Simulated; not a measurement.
## K, dhcp: geometry optimisation

Computed with an electronic-structure code, DFT, LDA (PW92), plane waves (420 eV) with PAW, scalar-relativistic. (PAW data from PBE, frozen cores regenerated.)

k-point mesh 8×8×2, Fermi-Dirac smearing 0.1 eV, no spin polarisation. Cell and atoms relax.

Starting structure:

```yaml
crystal:
  lattice:
    - [4.65494, 0.00000, 0.00000]
    - [-2.32747, 4.03130, 0.00000]
    - [0.00000, 0.00000, 15.20303]
  atoms:
    - { symbol: K, position: [0.00000, 0.00000, 0.00000] }
    - { symbol: K, position: [0.00000, 0.00000, 0.50000] }
    - { symbol: K, position: [0.33333, 0.66667, 0.25000] }
    - { symbol: K, position: [0.66667, 0.33333, 0.75000] }
```

Task: The pressure at the start is -0.4 GPa. By how much does the volume change?

Result: From 71.32 to 64.64 Å³ per atom, -9.4 %. The final cell has a = 4.508 Å, c = 14.692 Å (c/a = 3.259).

Task: How much energy does the relaxation gain?

Result: 8.4 meV per atom.

The run behind this (4 atoms in its input) took 11 s of wall time on 2 threads (processor not recorded). The program was a development build.
